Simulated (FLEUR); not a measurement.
# NiHO2 monolayer: parallel and opposed starts, part 2 of 4

Aim: find out whether NiHO2 monolayer carries moments, and which collinear order costs least.

FLEUR MaX-R8.1; PBE with U = 6 eV on Ni d; all-electron FLAPW film, Dirac cores, scalar-relativistic bands.

So far, largest spin moment in the muffin-tin sphere (μB): step 2 (run 1 (ferro +)) 1.34.

## (3) Run 2 (antiferro q=(1/2,0,0) +-)

An opposed order shows whether neighbours prefer unlike signs.

This order needs a doubled cell of 8 atoms. The mesh is halved along the doubled vector, so that both cells sample the same points. The k list default-1 (kpts.xml, not shown) is a Γ-centred 4×8×1 mesh.

inp.xml

```
<?xml version="1.0" encoding="UTF-8" standalone="no"?>
<fleurInput fleurInputVersion="0.39">
   <comment>
      NiHO2
   </comment>
   <calculationSetup>
      <cutoffs Kmax="4.4" Gmax="13.2" GmaxXC="13.2" numbands="0"/>
      <scfLoop itmax="130" minDistance="0.0001" maxIterBroyd="15" imix="Anderson" alpha="0.03" precondParam="0.0" spinf="2.0" sdNocoIR="T"/>
      <coreElectrons ctail="T" frcor="F" kcrel="0" coretail_lmax="0"/>
      <xcFunctional name="pbe" relativisticCorrections="F"/>
      <magnetism jspins="2"/>
      <soc l_soc="F" theta="0.0" phi="0.0" spav="F"/>
      <expertModes spex="0" secvar="F"/>
      <geometryOptimization l_f="F" forcealpha="1.0" forcemix="BFGS" epsdisp="0.00001" epsforce="0.00001"/>
      <ldaU l_linMix="F" mixParam="0.05" spinf="1.0"/>
   </calculationSetup>
   <cell>
      <bzIntegration valenceElectrons="62.0" mode="hist" fermiSmearingEnergy="0.00293995">
         <kPointListSelection listName="default-1"/>
         <xi:include xmlns:xi="http://www.w3.org/2001/XInclude" href="kpts.xml"> </xi:include>
      </bzIntegration>
      <xi:include xmlns:xi="http://www.w3.org/2001/XInclude" href="sym.xml"> </xi:include>
      <filmLattice scale="1.0" dVac="8.77" dTilda="11.27">
         <bravaisMatrixFilm>
            <row-1>   11.4602555871570644    -0.0000000787826821</row-1>
            <row-2>   -2.5354588661559778     4.7569376020372411</row-2>
         </bravaisMatrixFilm>
         <vacuumEnergyParameters vacuum="1" spinUp="-.25" spinDown="-.25"/>
         <vacuumEnergyParameters vacuum="2" spinUp="-.25" spinDown="-.25"/>
      </filmLattice>
   </cell>
   <atomSpecies>
      <species name="Nickel (Ni2.001" element="Ni" atomicNumber="28">
         <mtSphere radius="2.32" gridPoints="767" logIncrement="0.016"/>
         <atomicCutoffs lmax="8" lnonsphr="6"/>
         <electronConfig flipSpins="F">
            <coreConfig>(1s1/2) (2s1/2) (2p1/2) (2p3/2)</coreConfig>
            <valenceConfig>(3s1/2) (3p1/2) (3p3/2) (4s1/2) (3d3/2) (3d5/2)</valenceConfig>
            <stateOccupation state="(3d3/2)" spinUp="2.0" spinDown="1.2"/>
            <stateOccupation state="(3d5/2)" spinUp="3.0" spinDown="1.8"/>
         </electronConfig>
         <energyParameters s="4" p="4" d="3" f="4"/>
         <ldaU l="2" U="6.0" J="0.0" l_amf="F"/>
         <lo type="SCLO" l="0" n="3" eDeriv="0"/>
         <lo type="SCLO" l="1" n="3" eDeriv="0"/>
      </species>
      <species name="Nickel (Ni-2.001" element="Ni" atomicNumber="28">
         <mtSphere radius="2.32" gridPoints="767" logIncrement="0.016"/>
         <atomicCutoffs lmax="8" lnonsphr="6"/>
         <electronConfig flipSpins="F">
            <coreConfig>(1s1/2) (2s1/2) (2p1/2) (2p3/2)</coreConfig>
            <valenceConfig>(3s1/2) (3p1/2) (3p3/2) (4s1/2) (3d3/2) (3d5/2)</valenceConfig>
            <stateOccupation state="(3d3/2)" spinUp="1.2" spinDown="2.0"/>
            <stateOccupation state="(3d5/2)" spinUp="1.8" spinDown="3.0"/>
         </electronConfig>
         <energyParameters s="4" p="4" d="3" f="4"/>
         <ldaU l="2" U="6.0" J="0.0" l_amf="F"/>
         <lo type="SCLO" l="0" n="3" eDeriv="0"/>
         <lo type="SCLO" l="1" n="3" eDeriv="0"/>
      </species>
      <species name="Oxygen (O)" element="O" atomicNumber="8">
         <mtSphere radius="1.1" gridPoints="365" logIncrement="0.028"/>
         <atomicCutoffs lmax="6" lnonsphr="4"/>
         <electronConfig flipSpins="F">
            <coreConfig>(1s1/2)</coreConfig>
            <valenceConfig>(2s1/2) (2p1/2) (2p3/2)</valenceConfig>
            <stateOccupation state="(2p1/2)" spinUp="0.666667" spinDown="0.666667"/>
            <stateOccupation state="(2p3/2)" spinUp="1.333333" spinDown="1.333333"/>
         </electronConfig>
         <energyParameters s="2" p="2" d="3" f="4"/>
      </species>
      <species name="Hydrogen (H)" element="H" atomicNumber="1">
         <mtSphere radius="0.85" gridPoints="283" logIncrement="0.028"/>
         <atomicCutoffs lmax="6" lnonsphr="4"/>
         <electronConfig flipSpins="F">
            <coreConfig></coreConfig>
            <valenceConfig>(1s1/2)</valenceConfig>
            <stateOccupation state="(1s1/2)" spinUp="0.500000" spinDown="0.500000"/>
         </electronConfig>
         <energyParameters s="1" p="2" d="3" f="4"/>
      </species>
   </atomSpecies>
   <atomGroups>
      <atomGroup species="Nickel (Ni2.001">
         <filmPos label="                   1">.2094075000 .2094075000 -1.0345031037</filmPos>
         <force calculate="T" relaxXYZ="TTT"/>
      </atomGroup>
      <atomGroup species="Nickel (Ni-2.001">
         <filmPos label="                   2">-.2905925000 .2094075000 -1.0345031037</filmPos>
         <force calculate="T" relaxXYZ="TTT"/>
      </atomGroup>
      <atomGroup species="Oxygen (O)">
         <filmPos label="                   3">.3587275000 -.1412725000 .8635015520</filmPos>
         <force calculate="T" relaxXYZ="TTT"/>
      </atomGroup>
      <atomGroup species="Oxygen (O)">
         <filmPos label="                   4">-.1412725000 -.1412725000 .8635015520</filmPos>
         <force calculate="T" relaxXYZ="TTT"/>
      </atomGroup>
      <atomGroup species="Oxygen (O)">
         <filmPos label="                   5">.0598595000 -.4401405000 -2.8828753521</filmPos>
         <force calculate="T" relaxXYZ="TTT"/>
      </atomGroup>
      <atomGroup species="Oxygen (O)">
         <filmPos label="                   6">-.4401405000 -.4401405000 -2.8828753521</filmPos>
         <force calculate="T" relaxXYZ="TTT"/>
      </atomGroup>
      <atomGroup species="Hydrogen (H)">
         <filmPos label="                   7">.3197015000 -.1802985000 2.8828753521</filmPos>
         <force calculate="T" relaxXYZ="TTT"/>
      </atomGroup>
      <atomGroup species="Hydrogen (H)">
         <filmPos label="                   8">-.1802985000 -.1802985000 2.8828753521</filmPos>
         <force calculate="T" relaxXYZ="TTT"/>
      </atomGroup>
   </atomGroups>
   <output dos="F" band="F" slice="F">
      <bandDOS minEnergy="-.5*Htr" maxEnergy="0.5*Htr" sigma="0.015" storeEVData="T"/>
      <plotting iplot="0" polar="F">
         <plot TwoD="T" vec1="  1.0  0.0  0.0" vec2="  0.0  1.0  0.0" vec3="  0.0  0.0  1.0" zero="  0.0  0.0 -0.5" file="plot"/>
      </plotting>
      <moessbauerParams electricFieldGradient="F" isomerShift="F" coreHyperfine="F" valenceHyperfine="F"/>
   </output>
</fleurInput>
```

crystal.txt

```
NiHO2
&input film=T cartesian=F /
6.06450608793  -0.00000004169  0.00000000000
-1.34170705117  2.51726297272  0.00000000000
0.00000000000  0.00000000000  1.00000000000
1.8897261246
1.0 1.0 1.0

8
28 0.20940750000  0.20940750000  -1.03450310370 : 2.001
28 0.70940750000  0.20940750000  -1.03450310370 : -2.001
8 0.35872750000  0.85872750000  0.86350155198
8 0.85872750000  0.85872750000  0.86350155198
8 0.05985950000  0.55985950000  -2.88287535208
8 0.55985950000  0.55985950000  -2.88287535208
1 0.31970150000  0.81970150000  2.88287535208
1 0.81970150000  0.81970150000  2.88287535208

&kpt div1=4 div2=8 div3=1 gamma=T /
```

Started as:

```sh
> OMP_NUM_THREADS=1 inpgen -f crystal.txt > inpgen.log  # inp.xml is then edited as shown
> OMP_NUM_THREADS=1 mpirun -n 4 fleur_MPI > fleur.log
```

What it wrote:

```text
[banner, memory and clock lines left out]
Welcome to FLEUR        (www.flapw.de)
      MaX-Release 8.1          (www.max-centre.eu)

 ========== k-point set info ==========
 Selected k-point list: default-1
 k-point list type: mesh
 0 x 0 x 0
 Number of k points: 20

 ------------Calculation Setup---------------------------
 Number of PE/node        :            4
 Number of OMP-threads    :            1
 k-points in parallel     :            4
 pe's per k-point         :            1
 No of k-point loops      :            5
 Eigenvalue solver        :       lapack
 Number of basis functions:          936
 Approximate size of matrices (H+S) per k-point:         0.026 GB
 no density matrix found ... skipping LDA+U
Nuclear radius smaller than smallest radial mesh point for atom type 7 -- skipping its core isomer shift
Nuclear radius smaller than smallest radial mesh point for atom type 8 -- skipping its core isomer shift
 Reset of history
 Iteration:     1   Distance:      31.98925541 me/bohr^3
Nuclear radius smaller than smallest radial mesh point for atom type 7 -- skipping its core isomer shift
Nuclear radius smaller than smallest radial mesh point for atom type 8 -- skipping its core isomer shift
 Iteration:     2   Distance:      33.06068779 me/bohr^3
Nuclear radius smaller than smallest radial mesh point for atom type 7 -- skipping its core isomer shift
Nuclear radius smaller than smallest radial mesh point for atom type 8 -- skipping its core isomer shift
 Iteration:     3   Distance:      31.45533892 me/bohr^3
Nuclear radius smaller than smallest radial mesh point for atom type 7 -- skipping its core isomer shift
Nuclear radius smaller than smallest radial mesh point for atom type 8 -- skipping its core isomer shift
 Iteration:     4   Distance:      28.99243386 me/bohr^3
Nuclear radius smaller than smallest radial mesh point for atom type 7 -- skipping its core isomer shift
Nuclear radius smaller than smallest radial mesh point for atom type 8 -- skipping its core isomer shift
 Iteration:     5   Distance:      21.16702048 me/bohr^3
Nuclear radius smaller than smallest radial mesh point for atom type 7 -- skipping its core isomer shift
Nuclear radius smaller than smallest radial mesh point for atom type 8 -- skipping its core isomer shift
 Iteration:     6   Distance:      18.08397970 me/bohr^3
Nuclear radius smaller than smallest radial mesh point for atom type 7 -- skipping its core isomer shift
Nuclear radius smaller than smallest radial mesh point for atom type 8 -- skipping its core isomer shift
 Iteration:     7   Distance:      16.96666395 me/bohr^3
Nuclear radius smaller than smallest radial mesh point for atom type 7 -- skipping its core isomer shift
Nuclear radius smaller than smallest radial mesh point for atom type 8 -- skipping its core isomer shift
 Iteration:     8   Distance:      10.11901018 me/bohr^3
Nuclear radius smaller than smallest radial mesh point for atom type 7 -- skipping its core isomer shift
Nuclear radius smaller than smallest radial mesh point for atom type 8 -- skipping its core isomer shift
 Iteration:     9   Distance:       8.94808225 me/bohr^3
Nuclear radius smaller than smallest radial mesh point for atom type 7 -- skipping its core isomer shift
Nuclear radius smaller than smallest radial mesh point for atom type 8 -- skipping its core isomer shift
 Iteration:    10   Distance:       3.59619489 me/bohr^3
Nuclear radius smaller than smallest radial mesh point for atom type 7 -- skipping its core isomer shift
Nuclear radius smaller than smallest radial mesh point for atom type 8 -- skipping its core isomer shift
[... 47 iterations left out ...]
 Iteration:    58   Distance:       0.00089976 me/bohr^3
Nuclear radius smaller than smallest radial mesh point for atom type 7 -- skipping its core isomer shift
Nuclear radius smaller than smallest radial mesh point for atom type 8 -- skipping its core isomer shift
 Iteration:    59   Distance:       0.00087106 me/bohr^3
Nuclear radius smaller than smallest radial mesh point for atom type 7 -- skipping its core isomer shift
Nuclear radius smaller than smallest radial mesh point for atom type 8 -- skipping its core isomer shift
 Iteration:    60   Distance:       0.00089107 me/bohr^3
Nuclear radius smaller than smallest radial mesh point for atom type 7 -- skipping its core isomer shift
Nuclear radius smaller than smallest radial mesh point for atom type 8 -- skipping its core isomer shift
 Iteration:    61   Distance:       0.00077598 me/bohr^3
Nuclear radius smaller than smallest radial mesh point for atom type 7 -- skipping its core isomer shift
Nuclear radius smaller than smallest radial mesh point for atom type 8 -- skipping its core isomer shift
 Iteration:    62   Distance:       0.00044486 me/bohr^3
Nuclear radius smaller than smallest radial mesh point for atom type 7 -- skipping its core isomer shift
Nuclear radius smaller than smallest radial mesh point for atom type 8 -- skipping its core isomer shift
 Iteration:    63   Distance:       0.00030585 me/bohr^3
Nuclear radius smaller than smallest radial mesh point for atom type 7 -- skipping its core isomer shift
Nuclear radius smaller than smallest radial mesh point for atom type 8 -- skipping its core isomer shift
 Iteration:    64   Distance:       0.00028239 me/bohr^3
Nuclear radius smaller than smallest radial mesh point for atom type 7 -- skipping its core isomer shift
Nuclear radius smaller than smallest radial mesh point for atom type 8 -- skipping its core isomer shift
 Iteration:    65   Distance:       0.00018481 me/bohr^3
Nuclear radius smaller than smallest radial mesh point for atom type 7 -- skipping its core isomer shift
Nuclear radius smaller than smallest radial mesh point for atom type 8 -- skipping its core isomer shift
 Iteration:    66   Distance:       0.00013646 me/bohr^3
Nuclear radius smaller than smallest radial mesh point for atom type 7 -- skipping its core isomer shift
Nuclear radius smaller than smallest radial mesh point for atom type 8 -- skipping its core isomer shift
 Iteration:    67   Distance:       0.00009873 me/bohr^3

 ********************************************************************
 Run finished successfully
 Stop message:
   all done
 ********************************************************************

--- out.xml (last complete iteration) ---
<iteration numberForCurrentRun="   67" overallNumber="   67">
         [... left out ...]
         <bandgap value="0.3681050848" units="eV"/>
         <sumValenceSingleParticleEnergies value="-58.9954938072" units="Htr"/>
         <FermiEnergy value="-0.0697392836" units="Htr"/>
         <valenceDensity>
            <mtCharges spin="1">
               <mtCharge atomType="1" total="9.2411704" s="1.2049747" p="3.2501554" d="4.7060754" f="0.0565238"/>
               <mtCharge atomType="2" total="7.9658066" s="1.1910573" p="3.2538918" d="3.4363283" f="0.0586851"/>
               <mtCharge atomType="3" total="1.5752628" s="0.5075477" p="1.0659635" d="0.0015751" f="0.0001520"/>
               <mtCharge atomType="4" total="1.5934810" s="0.5099159" p="1.0818124" d="0.0015845" f="0.0001450"/>
               <mtCharge atomType="5" total="1.4244461" s="0.5194435" p="0.9038692" d="0.0010300" f="0.0000852"/>
               <mtCharge atomType="6" total="1.6926272" s="0.5228084" p="1.1687309" d="0.0009879" f="0.0000803"/>
               <mtCharge atomType="7" total="0.1649069" s="0.1534883" p="0.0097307" d="0.0013947" f="0.0002522"/>
               <mtCharge atomType="8" total="0.1676340" s="0.1562006" p="0.0097400" d="0.0013998" f="0.0002523"/>
            </mtCharges>
            <mtCharges spin="2">
               <mtCharge atomType="1" total="7.9657920" s="1.1910571" p="3.2538887" d="3.4363230" f="0.0586823"/>
               <mtCharge atomType="2" total="9.2411622" s="1.2049792" p="3.2501560" d="4.7060611" f="0.0565240"/>
               <mtCharge atomType="3" total="1.5934795" s="0.5099248" p="1.0818006" d="0.0015858" f="0.0001451"/>
               <mtCharge atomType="4" total="1.5752644" s="0.5075465" p="1.0659656" d="0.0015757" f="0.0001521"/>
               <mtCharge atomType="5" total="1.6926111" s="0.5228079" p="1.1687157" d="0.0009874" f="0.0000803"/>
               <mtCharge atomType="6" total="1.4244406" s="0.5194395" p="0.9038679" d="0.0010298" f="0.0000851"/>
               <mtCharge atomType="7" total="0.1676411" s="0.1562063" p="0.0097406" d="0.0014005" f="0.0002524"/>
               <mtCharge atomType="8" total="0.1649124" s="0.1534914" p="0.0097331" d="0.0013947" f="0.0002522"/>
            </mtCharges>
            <spinDependentCharge spin="1" total="30.9999840" interstitial="6.9123914" mtSpheres="23.8253351" vacuum1="0.0399338" vacuum2="0.2223238"/>
            <spinDependentCharge spin="2" total="31.0000190" interstitial="6.9123971" mtSpheres="23.8253033" vacuum1="0.0399683" vacuum2="0.2223503"/>
            <totalCharge value="62.0000030409"/>
         </valenceDensity>
         [... left out ...]
         <magneticMomentsInMTSpheres units="muBohr">
            <globalMagMoment atomType="1" vec="0.00000   0.00000   1.27538"/>
            <localMagMoment atomType="1" vec="0.00000   0.00000   1.27538"/>
            <globalMagMoment atomType="2" vec="0.00000   0.00000  -1.27536"/>
            <localMagMoment atomType="2" vec="0.00000   0.00000  -1.27536"/>
            <globalMagMoment atomType="3" vec="0.00000   0.00000  -0.01822"/>
            <localMagMoment atomType="3" vec="0.00000   0.00000  -0.01822"/>
            <globalMagMoment atomType="4" vec="0.00000   0.00000   0.01822"/>
            <localMagMoment atomType="4" vec="0.00000   0.00000   0.01822"/>
            <globalMagMoment atomType="5" vec="0.00000   0.00000  -0.26816"/>
            <localMagMoment atomType="5" vec="0.00000   0.00000  -0.26816"/>
            <globalMagMoment atomType="6" vec="0.00000   0.00000   0.26819"/>
            <localMagMoment atomType="6" vec="0.00000   0.00000   0.26819"/>
            <globalMagMoment atomType="7" vec="0.00000   0.00000  -0.00273"/>
            <localMagMoment atomType="7" vec="0.00000   0.00000  -0.00273"/>
            <globalMagMoment atomType="8" vec="0.00000   0.00000   0.00272"/>
            <localMagMoment atomType="8" vec="0.00000   0.00000   0.00272"/>
         </magneticMomentsInMTSpheres>
         [... left out ...]
         <totalEnergy value="    -3343.1886814839" units="Htr">
            <sumOfEigenvalues value="    -1928.4302138239">
               <coreElectrons value="-1869.4347200167"/>
               <valenceElectrons value="-58.9954938072"/>
            </sumOfEigenvalues>
            <densityCoulombPotentialIntegral value="-5107.0855727289"/>
            <densityEffectivePotentialIntegral value="-5316.7338612944"/>
            <chargeDenXCDenIntegral value="-161.7356223771"/>
            <FockExchangeEnergyValence value="0.0000000000"/>
            <FockExchangeEnergyCore value="0.0000000000"/>
         [... left out ...]
            <dftUCorrection value="-1.6386004138"/>
            <tkbTimesEntropy value="0.0008200653"/>
            <freeEnergy value="-3343.1895015492"/>
            <extrapolationTo0K value="-3343.1890915166"/>
         </totalEnergy>
         [... left out ...]
         <ldaUDensityMatrixConvergence>
            <distance spin="1" distance="0.000006"/>
            <distance spin="2" distance="0.000007"/>
         </ldaUDensityMatrixConvergence>
         <densityConvergence units="me/bohr^3">
            <chargeDensity spin="1" distance="0.0000630746"/>
            <chargeDensity spin="2" distance="0.0000537535"/>
            <overallChargeDensity distance="0.0000987349"/>
            <spinDensity distance="0.0000631435"/>
         </densityConvergence>
      </iteration>
```

Wall time 9.5 min (4 MPI ranks of Intel Xeon Platinum 8488C (Sapphire Rapids), shared host); peak memory 1.8 GiB; 38 min of CPU time.

Spin moment in the muffin-tin sphere by atom:

```csv
atom,spin moment in the muffin-tin sphere (μB)
Ni1,1.28
Ni2,-1.28
O3,-0.02
O4,0.02
O5,-0.27
O6,0.27
H7,0.00
H8,0.00
```

This step gave:

```
free energy                                                       : -90972.8208 eV
program's band gap on this mesh (in a metal only a level spacing) : 0.3681 eV
magnetization                                                     : 0 μB
final state                                                       : antiferromagnetic
```

It lies 37.3 meV a seeded atom over the first start, and its largest moment is 1.28 μB against 1.34 μB.

(Part 2 of 4 ends here.)

[Logs and program files are shortened in this print: banners, set-up blocks, solver, clock and traceback lines can be left out without a mark of their own.]

[Logs are printed without paths, hosts, clocks, repeated set-up lines and the standing remarks that a program may print on its own settings, such as how far it seeks lower states.]

[Hosts, paths, dates, database ids (printed as entryN), source tags and the programs' standing remarks are cut or masked in the printed files.]

[Where a cell is said to come from a database of computed structures, the database is the Materials Project.]
